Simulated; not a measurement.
Method: DFT PBE, scalar-relativistic, plane waves, PAW. Cutoff 420 eV, Γ-centred meshes of about 0.25 Å⁻¹ or finer for metals and 0.3 Å⁻¹ for insulators (2π included), Gaussian smearing. No spin polarisation.

These are static total energies at zero pressure.

Two forms of Sn₃C₂ were relaxed alike.

1.

```cif
data_structure
_symmetry_space_group_name_H-M 'P4/mbm'
_symmetry_Int_Tables_number 127
_cell_length_a 8.0758
_cell_length_b 8.0758
_cell_length_c 3.3792
_cell_angle_alpha 90.000
_cell_angle_beta 90.000
_cell_angle_gamma 90.000
_cell_volume 220.39
loop_
_atom_site_label
_atom_site_type_symbol
_atom_site_symmetry_multiplicity
_atom_site_Wyckoff_symbol
_atom_site_fract_x
_atom_site_fract_y
_atom_site_fract_z
_atom_site_occupancy
Sn1 Sn 4 h 0.80822 0.30822 0.50000 1
Sn2 Sn 2 a 0.50000 0.50000 0.00000 1
C1 C 4 g 0.94358 0.44358 0.00000 1
```

2.

```cif
data_structure
_symmetry_space_group_name_H-M 'R-3m:H'
_symmetry_Int_Tables_number 166
_cell_length_a 3.5137
_cell_length_b 3.5137
_cell_length_c 24.2686
_cell_angle_alpha 90.000
_cell_angle_beta 90.000
_cell_angle_gamma 120.000
_cell_volume 259.48
loop_
_atom_site_label
_atom_site_type_symbol
_atom_site_symmetry_multiplicity
_atom_site_Wyckoff_symbol
_atom_site_fract_x
_atom_site_fract_y
_atom_site_fract_z
_atom_site_occupancy
Sn1 Sn 6 c 0.00000 0.00000 0.77849 1
Sn2 Sn 3 a 0.00000 0.00000 0.00000 1
C1 C 6 c 0.66667 0.33333 0.93565 1
```

Question: Which form is favoured at zero pressure, and by what margin per atom?

Answer: Cell 1 is lower, by 262 meV/atom. Cell 1 has space group P4/mbm (No. 127), 22.0 Å³/atom and no gap on its mesh; cell 2 has the anti-tetradymite type, space group R-3m (No. 166), 17.3 Å³/atom and no gap. Counting C atoms around Sn (those within 1.25 times the shortest such distance or 1.15 times the sum of covalent radii, 1.27 where that leaves under three; the shortest distance is added where it exceeds 1.18 times the sum of covalent radii; a slash parts the counts of unlike sites), cell 1 has Sn 2/4 from 3.6 Å and cell 2 has Sn 3/6 from 2.6 Å. Cell 1 holds C–C pairs (shortest 1.29 Å); in cell 2 the shortest C–C distance is 3.51 Å. The lower one is the more open, so pressure narrows the difference. Even the lower one lies +0.76 eV/atom against the reference forms of the elements (uncorrected), so neither is stable at this level. In cell 1, Sn on a site of symmetry m2m has 2 C at 2.29 Å, 2 C at 3.30 Å and 6 Sn at 3.38 Å; Sn on a site of symmetry 4/m has 10 Sn at 3.38 Å and 4 C at 3.61 Å; around C lie 1 C at 1.29 Å, 2 Sn at 2.29 Å, 2 Sn at 3.30 Å, 2 C at 3.38 Å, 2 Sn at 3.61 Å and 2 C at 3.62 Å. In cell 2, Sn on a site of symmetry 3m is surrounded by 3 C at 2.33 Å; Sn on a site of symmetry -3m has 6 C at 2.56 Å; around C lie 3 Sn at 2.33 Å and 3 Sn at 2.56 Å. Both come from trial cells of a structure search, whose lowest cell (P4/mbm, 23.5 Å³/atom) lies 60 meV/atom below the lower of the two.

With atoms moved at random, cell 1 (by 60 meV/atom) fell into a lower structure. Cell 2 had no clear such test and can be a saddle point. Some candidate types were left out of the draw beforehand, so a known form may be missing.

Wall time of the runs, where recorded: PBE cell relaxation (3 runs, 5 to 10 atoms), 74 s to 7.5 min each on one thread; PBE phonon run, 8.4 min on 3 threads. They ran on Arm Neoverse V2. Launch command of the longest: `dft run input.yaml --threads 3 --pin off --max-ram 7680MiB --backend cpu --events-out ev --progress --plain --runs-dir out`. This isn't a like-for-like benchmark. The hosts were shared, so the times are rough. The program was a development build.
